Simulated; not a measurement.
Tubes are rolled from the relaxed GaAs monolayer (P3m1, bond 2.41 Å, gap on the mesh 1.11 eV), with Ga inside where it is buckled; atoms and period are relaxed, and energies count from the flat sheet.

Theory: DFT PBE, scalar-relativistic, plane waves, PAW.

Cutoff 420 eV; k points 1×1×7 on the computed 20-atom cell (Γ-centred); Gaussian smearing, width 0.05 eV; no spin polarisation.

Start ((5,0)):

```
Ga As
1.0
    15.50000    0.00000    0.00000
     0.00000   15.50000    0.00000
     0.00000    0.00000    7.00406
Ga As
10 10
Direct
  0.68893 0.50000 0.66667
  0.55838 0.67968 0.66667
  0.65285 0.61105 0.16667
  0.34715 0.61105 0.66667
  0.44162 0.67968 0.16667
  0.34715 0.38895 0.66667
  0.31107 0.50000 0.16667
  0.55838 0.32032 0.66667
  0.44162 0.32032 0.16667
  0.65285 0.38895 0.16667
  0.68307 0.63301 0.83333
  0.72629 0.50000 0.33333
  0.43007 0.71521 0.83333
  0.56993 0.71521 0.33333
  0.27371 0.50000 0.83333
  0.31693 0.63301 0.33333
  0.43007 0.28479 0.83333
  0.31693 0.36699 0.33333
  0.68307 0.36699 0.83333
  0.56993 0.28479 0.33333
```

Task: Give the relaxed structure and its energy.

Result: The free energy falls by 45 meV/atom.

* excess energy (meV/atom): -80.3
* period (Å): 6.748
* mean diameter (Å): 6.75
* gap on the mesh (eV): 1.18
* highest filled level or Fermi level under vacuum (eV): 5.33

Relaxed structure:
```yaml
crystal:
  lattice:
    - [15.50000, 0.00000, 0.00000]
    - [0.00000, 15.50000, 0.00000]
    - [0.00000, 0.00000, 6.74785]
  atoms:
    - { symbol: Ga, position: [0.69472, 0.50000, 0.67223] }
    - { symbol: Ga, position: [0.56017, 0.68519, 0.67222] }
    - { symbol: Ga, position: [0.65753, 0.61446, 0.17222] }
    - { symbol: Ga, position: [0.34247, 0.61446, 0.67222] }
    - { symbol: Ga, position: [0.43983, 0.68519, 0.17222] }
    - { symbol: Ga, position: [0.34247, 0.38554, 0.67222] }
    - { symbol: Ga, position: [0.30528, 0.50000, 0.17223] }
    - { symbol: Ga, position: [0.56017, 0.31481, 0.67222] }
    - { symbol: Ga, position: [0.43983, 0.31481, 0.17222] }
    - { symbol: Ga, position: [0.65753, 0.38554, 0.17222] }
    - { symbol: As, position: [0.69492, 0.64162, 0.82778] }
    - { symbol: As, position: [0.74092, 0.50000, 0.32778] }
    - { symbol: As, position: [0.42555, 0.72914, 0.82778] }
    - { symbol: As, position: [0.57445, 0.72914, 0.32778] }
    - { symbol: As, position: [0.25908, 0.50000, 0.82778] }
    - { symbol: As, position: [0.30508, 0.64162, 0.32778] }
    - { symbol: As, position: [0.42555, 0.27086, 0.82778] }
    - { symbol: As, position: [0.30508, 0.35838, 0.32778] }
    - { symbol: As, position: [0.69492, 0.35838, 0.82778] }
    - { symbol: As, position: [0.57445, 0.27086, 0.32778] }
```

The gap is read on a mesh, which can miss the band edges, so it can be too wide.

The run took 4 min on 4 threads of Intel(R) Xeon(R) Platinum 8488C (Sapphire Rapids) (shared host), peak memory 4.6 GiB.